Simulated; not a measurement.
An input (plane waves, PAW) for scheelite-structured LuPO4 that has something wrong with it:

```yaml
crystal:
  lattice:
    - [-2.3815108641, 2.3815108641, 5.5021859127]
    - [2.3815108641, -2.3815108641, 5.5021859127]
    - [2.3815108641, 2.3815108641, -5.5021859127]
  atoms:
    - { symbol: P, position: [0.25, 0.75, 0.5] }
    - { symbol: P, position: [0.5, 0.5, 0.0] }
    - { symbol: Lu, position: [0.75, 0.25, 0.5] }
    - { symbol: Lu, position: [0.0, 0.0, 0.0] }
    - { symbol: O, position: [0.0809111491, 0.9538881259, 0.3859748159] }
    - { symbol: O, position: [0.56791331, 0.6949363332, 0.6140251841] }
    - { symbol: O, position: [0.7038881259, 0.81791331, 0.3729769768] }
    - { symbol: O, position: [0.4449363332, 0.3309111491, 0.6270230232] }
    - { symbol: O, position: [0.6690888509, 0.2961118741, 0.1140251841] }
    - { symbol: O, position: [0.18208669, 0.5550636668, 0.8859748159] }
    - { symbol: O, position: [0.0461118741, 0.43208669, 0.1270230232] }
    - { symbol: O, position: [0.3050636668, 0.9190888509, 0.8729769768] }
basis:
  ecutwfc: 500
  ecutrho_ratio: 4
kpoints:
  mp_grid: { grid: [6, 6, 6], kspacing: 0.3 }
hamiltonian:
  xc: r2scan
scf:
  occupations: { method: gaussian, width: 0.05 }
  max_iter: 60
output:
  forces: true
  stress: true
```

Launched as:
```sh
dft run input.yaml --threads 4 --pin off --max-ram 8192MiB --backend cpu --events-out ev --progress --plain --runs-dir out
```

What is wrong with it?

Both a mesh and a spacing. Against the sound input: kpoints.mp_grid.kspacing: 0.3 (the cap on iterations is only a precaution).

What the program printed:

```
Error: invalid value for `kpoints.mp_grid.kspacing`: mutually exclusive with `grid` — set one or the other
```

The input was refused before any iteration. Cost: 0.14 s on 4 threads of Arm Neoverse V2 (shared host), peak memory 0.089 GiB. The run before the change (r²SCAN, 500 eV, 6×6×6 mesh) gave:

| run | P (GPa) | gap on the mesh (eV) | cell moment (μB) | largest force component (eV/Å) |
| --- | --- | --- | --- | --- |
| sound | 0.0 | 6.59 | – | 0.002 |

The compound is reported in the structure type of the start.

Of that run: Kohn–Sham gaps of semilocal functionals lie under measured ones, often by a third or more.
